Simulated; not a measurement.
An input:

```yaml
crystal:
  lattice:
    - [-1.8420751111, 1.8420751111, 1.8420751111]
    - [1.8420751111, -1.8420751111, 1.8420751111]
    - [1.8420751111, 1.8420751111, -1.8420751111]
  atoms:
    - { symbol: Sn, position: [0.0, 0.0, 0.0] }
hamiltonian:
  xc: rpbe
  pseudopotentials:
    kind: paw
    paw:
      Sn: "pseudopotentials/Sn.paw"
basis:
  ecutwfc: 420
  fft_grid_basis: typed
kpoints:
  mp_grid: { grid: [13, 13, 13], shift: [0, 0, 0] }
magnetization:
  spin_polarized: false
scf:
  occupations: { method: fermi_dirac, width: 0.1 }
  lower_state_search: "off"
output:
  stress: true
```

Terminal output

```
Engine: dft, x86_64-unknown-linux-gnu
Pseudopotentials: kind: paw
Pseudopotential: Sn, paw, valence charge 14, recommended cutoff 420 eV (normal) 
Functional definition: RPBE
  parameter kappa = 0.804
  parameter beta = 0.06672455060314922
  exchange = rpbe_x(kappa = kappa, mu = beta*pi^2/3)
  correlation = pbe_c(beta = beta)
Crystal: 1 atoms, lattice volume = 25.002 Å³
Basis set: ecut = 420 eV, 459 PW (Γ)
Bands: 11, of which v1, the nominal top of the filled ones, is band 7 counted from 1 (6 counted from 0)
Symmetry: 48 space group operations
Space group: Im-3m (ITA 229), of the structure as read, at distance tolerance 2.9e-5 Å
k-points: 84 of 2197
Non-local potential: Sn, projectors of the file, l = 0: 2, l = 1: 2, l = 2: 2, l = 3: 2
PAW form: soft (Blöchl's): semilocal exchange-correlation on the pseudo side does not see the compensation charge
PAW frozen core: Sn, regenerated for the run's functional, and the local potential with it (the file was generated under x = pbe(κ = 0.804, μ = 0.2195149727645171), c = pbe(β = 0.06672455060314922))
PAW one-centre angular grid: Sn, 590 points (default); XC on 64 Gauss nodes
Initial density: superposition of atomic densities (neutral atoms: chi_scale 0, normalization atom), corrected by the library's trained network
Initial wavefunctions: pseudopotential atomic-orbital guess
Functional: x = rpbe, c = pbe(β = 0.06672455060314922)
SCF iter   1: F=—  HF=-6032.626728 eV  |F-HF|=—  |Δ(HF+E_count)|=         —  Δρ=2.90e-3  dr2=9.47e-4  ethr=1.77e-3  ⟨swp⟩=5.0  Hψ=5386  notcnv=0
SCF iter   2: F=—  HF=-6032.626070 eV  |F-HF|=—  |Δ(HF+E_count)|=   6.58e-4  Δρ=1.11e-3  dr2=1.40e-4  ethr=6.77e-6  ⟨swp⟩=2.0  Hψ=2076  notcnv=0
SCF iter   3: F=—  HF=-6032.626081 eV  |F-HF|=—  |Δ(HF+E_count)|=   1.05e-5  Δρ=4.72e-4  dr2=3.02e-5  ethr=1.00e-6  ⟨swp⟩=1.0  Hψ=913  notcnv=0
SCF iter   4: F=—  HF=-6032.626086 eV  |F-HF|=—  |Δ(HF+E_count)|=   5.90e-6  Δρ=7.22e-5  dr2=1.61e-6  ethr=2.16e-7  ⟨swp⟩=2.0  Hψ=1119  notcnv=0
iter 5 did not close the SCF: its close was put off for the readings that it lacked (scf_convergence_deferred on its scf_iter line)
SCF iter   5: F=-6032.626086 eV  HF=-6032.626086 eV  |F-HF|=9.37e-9  |Δ(HF+E_count)|=   2.33e-7  Δρ=7.90e-6  dr2=1.36e-8  ethr=1.15e-8  ⟨swp⟩=2.4  Hψ=1489  notcnv=0
SCF iter   6: F=-6032.626086 eV  HF=-6032.626086 eV  |F-HF|=3.04e-10  |Δ(HF+E_count)|=   1.06e-8  Δρ=1.44e-6  dr2=2.87e-10  ethr=9.74e-11  ⟨swp⟩=2.0  Hψ=3012  notcnv=0
SCF 1 converged in 6 iterations: F = -6032.626086 eV  dr2 = 2.87e-10
SCF converged after 6 iterations
Free energy (F): -6032.626086 eV
Harris-Foulkes:  -6032.626086 eV  (|F-HF|=3.04e-10)
Internal energy: -6032.604583 eV  (E = F + TS)
E sigma→0 (E₀):  -6032.615335 eV
Entropy (-TS):   -0.021503 eV (-21.503 meV/atom)
Fermi energy:    12.257564 eV
--- Per-component energies (eV) ---
  E_band       = -62.951366
  E_kinetic    = 186.852053
  E_local      = -763.301148  (includes V_loc(G=0)·N_el)
  E_nonlocal   = -33.187603
  E_hartree    = 498.282546
  E_xc         = -383.872953
  E_vxc        = -96.218925  (∫ρ·V_xc dr)
  E_paw        = -4143.443278  (= ΣΔE_a)
  E_vpaw       = -353.660986  (= ΣTr[D̂ρ^β])
  E_aug_tail   = -0.000000  (compensation charges beyond the density's cutoff)
  E_ewald      = -1393.960478
  E_core_change = 0.026277  (= ΣΔE_core)
  E_smearing   = -0.021503  (= −TS)
  E_closure    = 0.000000  (closes the sum)
  Σ components = -6032.626086   (vs F -6032.626086, Δ=0.00e0)
--- Stress (GPa, compression-positive) ---
        7.776246       0.000000       0.000000
        0.000000       7.776246       0.000000
        0.000000      -0.000000       7.776246
  P = ⅓ Tr σ = 7.7762 GPa (77.762 kbar)
```

Cost: the RPBE equation of state behind this needed 1.4 s of wall time on 2 threads of Intel Xeon Platinum 8175M (Skylake/Cascade Lake). The host was shared, and the program was a development build.
